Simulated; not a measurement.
Structures of Sr3Ga: which is lowest?

Plane-wave DFT with scalar-relativistic PAW potentials, cutoff 420 eV, Γ-centred meshes chosen by cell and gap, Gaussian smearing with energies taken to zero width. Every cell was relaxed (cell and atoms) in a run of its own, within the symmetry of its start. Functional: PBE.

Relaxed structures (starts from databases or built by putting these elements on another compound's sites):
A. I4/mmm, 4 atoms in the computed cell, a = 5.638 Å, c = 9.685 Å; sites (symmetry × multiplicity) Sr -4m2 × 4 + 4/mmm × 2, Ga 4/mmm × 2; start: built
B. P6_3/mmc, 8 atoms in the computed cell, a = 5.917 Å, c = 10.497 Å; sites (symmetry × multiplicity) Sr -6m2 × 2 + 3m. × 4, Ga -6m2 × 2; start: built
C. Fm-3m, 4 atoms in the computed cell, a = 8.511 Å; sites (symmetry × multiplicity) Sr -43m × 8 + m-3m × 4, Ga m-3m × 4; start: built

**Question.** Rank them by energy. Could pressure change the order?

**Answer.**
| structure | group | E − E(lowest) (meV/atom) | V (Å³/atom) | gap on mesh (eV) |
| --- | --- | --- | --- | --- |
| B | P6_3/mmc | 0.0 | 39.79 | 0.00 |
| C | Fm-3m | 128 | 38.53 | 0.00 |
| A | I4/mmm | 131 | 38.49 | 0.00 |

B is lowest, 128 meV/atom under C. A is denser by 1.30 Å³/atom, so pressure favours it: ΔE/ΔV, with ΔE in eV and 1 eV/Å³ = 160.2 GPa, gives about 16 GPa for equal enthalpy if both cells were rigid; at such pressures compression changes ΔV much, so this is a scale only. Other structures may lie lower than all of these, and vibrations aren't counted.

Time and hardware: 3 timed runs behind this (PBE cell relaxation; inputs of 4 to 8 atoms) needed 29 s to 1.7 min of wall time each, on one thread of Arm Neoverse V1 or Arm Neoverse V2. Launch command: `dft run input.yaml --threads 1 --pin off --max-ram 2560MiB --backend cpu --events-out ev --progress --plain --runs-dir out`. The hosts were shared, and the program was a development build.
